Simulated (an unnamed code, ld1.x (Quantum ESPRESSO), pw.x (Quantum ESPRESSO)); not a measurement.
zirconium: does the RRKJ potential hold in the solid?

ld1.x (Quantum ESPRESSO) 7.5 input, shortened:

```
&input
   title='Zr', zed=40., rel=1, dft='PW', iswitch=3,
   config='[Kr] 4d2 5s2 5p0'
 /
 &inputp
   pseudotype=2, tm=.false., rho0=0.01, lloc=1,
   nlcc=.true., new_core_ps=.true.
 /
3
5S  1  0   2.00   0.00  3.15  3.15  0.0
4D  3  2   2.00   0.00  1.55  1.55  0.0
5P  2  1   0.00   0.00  3.55  3.55  0.0
 &test
   configts(1)='4d2 5s2 5p0'
 /
```

Atomic tests: cutoffs needed: 30 Ry and 60 Ry (the cutoffs (Ry, on a coarse ladder) from which the occupation-weighted sum of valence levels, in a spherical-Bessel basis at the reference potential, stays within 10 and 1 mRy of its value at 400 Ry); ghost test: no extra level below or beside the all-electron valence levels (s, d, p, f tested) (spherical-Bessel basis up to 400 Ry, 20 bohr box); largest excitation error: -369 meV (all-electron minus pseudo) for 4d1 5s0 5p0, out of 7 test configurations.

Crystal test: diamond Zr in pw.x 7.5, no spin, 8³ k-points, Fermi–Dirac smearing 0.01 Ry, cutoffs 75/300 Ry. The reference is all-electron LAPW (unnamed code) with the same functional, mesh and smearing; V0 and B0 come from Birch–Murnaghan fits to the pressures at five volumes. Errors are pseudo minus all-electron; Δ is the rms difference of the E(V) curves that follow from these fits, minima aligned, over ±6 % about the mean V0. Mesh and smearing are coarse, so the numbers serve the comparison and aren't converged zero-temperature values; the lattice is a test structure that the element need not adopt.

| V (Å³/atom) | P all-electron (GPa) | P pseudo (GPa) |
| --- | --- | --- |
| 26.466 | 2.16 | 17.07 |
| 27.163 | 1.01 | 14.69 |
| 27.859 | -0.00 | 12.56 |
| 28.555 | -0.93 | 10.66 |
| 29.252 | -1.79 | 8.97 |

All-electron: a0 = 6.063 Å (V0 = 27.86 Å³/atom), B0 = 39.1 GPa.

Pseudopotential: mean pressure error (GPa): +12.70. The pressure does not cross zero within the volumes sampled, so no fit is given. The largest radius (3.55 bohr) exceeds half the bond length (2.48 bohr), so the spheres overlap, which is one possible source of error among others. This is a poor potential for the solid.

Q: At the middle volume, how do free energy and pressure move when the wave cutoff is lowered (ecutrho kept at four times it)?

A:

| cutoff (Ry) | shift of F (meV/atom) | shift of P (GPa) |
| --- | --- | --- |
| 34 | +40.4 | -0.38 |
| 45 | +31.8 | +0.02 |
| 60 | +11.2 | -0.22 |

Input at the middle volume:

```
&control
  calculation='scf', prefix='x', pseudo_dir='./', outdir='./tmp', tstress=.true., disk_io='none'
/
&system
  ibrav=0, nat=2, ntyp=1, ecutwfc=75, ecutrho=300, nbnd=11,
  occupations='smearing', smearing='fd', degauss=0.01
/
&electrons
  conv_thr=1e-09, mixing_beta=0.4, electron_maxstep=70
/
ATOMIC_SPECIES
Zr 1.0 Zr.UPF
CELL_PARAMETERS angstrom
  0.00000000 3.03148326 3.03148326
  3.03148326 0.00000000 3.03148326
  3.03148326 3.03148326 0.00000000
ATOMIC_POSITIONS crystal
Zr 0.0000 0.0000 0.0000
Zr 0.2500 0.2500 0.2500
K_POINTS automatic
8 8 8 0 0 0
```

```bash
pw.x < Zr.scf.in > Zr.scf.out
```

Lines of the output:

```
Message from routine setup:
     using ibrav=0 with symmetry is DISCOURAGED, use correct ibrav instead
     lattice parameter (alat)  =       8.1016  a.u.
     unit-cell volume          =     376.0037 (a.u.)^3
     number of electrons       =         8.00
     number of Kohn-Sham states=           11
     kinetic-energy cutoff     =      75.0000  Ry
     charge density cutoff     =     300.0000  Ry
     scf convergence threshold =      1.0E-09
     Exchange-correlation= PW
     number of k points=    29  Fermi-Dirac smearing, width (Ry)=  0.0100
     iteration #  1     ecut=    75.00 Ry     beta= 0.40
     total energy              =     -35.71012797 Ry
     estimated scf accuracy    <       0.04092766 Ry
     iteration #  2     ecut=    75.00 Ry     beta= 0.40
     total energy              =     -35.71422171 Ry
     estimated scf accuracy    <       0.00185565 Ry
     iteration #  3     ecut=    75.00 Ry     beta= 0.40
     total energy              =     -35.71478384 Ry
     estimated scf accuracy    <       0.00014389 Ry
     iteration #  4     ecut=    75.00 Ry     beta= 0.40
     total energy              =     -35.71479709 Ry
     estimated scf accuracy    <       0.00002105 Ry
     iteration #  5     ecut=    75.00 Ry     beta= 0.40
     total energy              =     -35.71480136 Ry
     estimated scf accuracy    <       0.00000010 Ry
     iteration #  6     ecut=    75.00 Ry     beta= 0.40
     total energy              =     -35.71480153 Ry
     estimated scf accuracy    <       0.00000003 Ry
     iteration #  7     ecut=    75.00 Ry     beta= 0.40
     total energy              =     -35.71480153 Ry
     estimated scf accuracy    <          5.7E-09 Ry
     iteration #  8     ecut=    75.00 Ry     beta= 0.40
     the Fermi energy is     5.9897 ev
!    total energy              =     -35.71480153 Ry
     estimated scf accuracy    <          6.1E-11 Ry
     smearing contrib. (-TS)   =      -0.01918608 Ry
     The total energy is F=E-TS. E is the sum of the following terms:
     one-electron contribution =       8.85626830 Ry
     hartree contribution      =       0.65846429 Ry
     xc contribution           =     -30.16519411 Ry
     ewald contribution        =     -15.04515391 Ry
     convergence has been achieved in   8 iterations
          total   stress  (Ry/bohr**3)                   (kbar)     P=      125.56
     Message from routine punch:
     Nothing written, as per user request (disk_io='none')
```

The run at the middle volume (29 k-points, 8 iterations) took about 16 s on one core of a shared host (Neoverse-V2, 96 threads, 742 GiB, load 56).
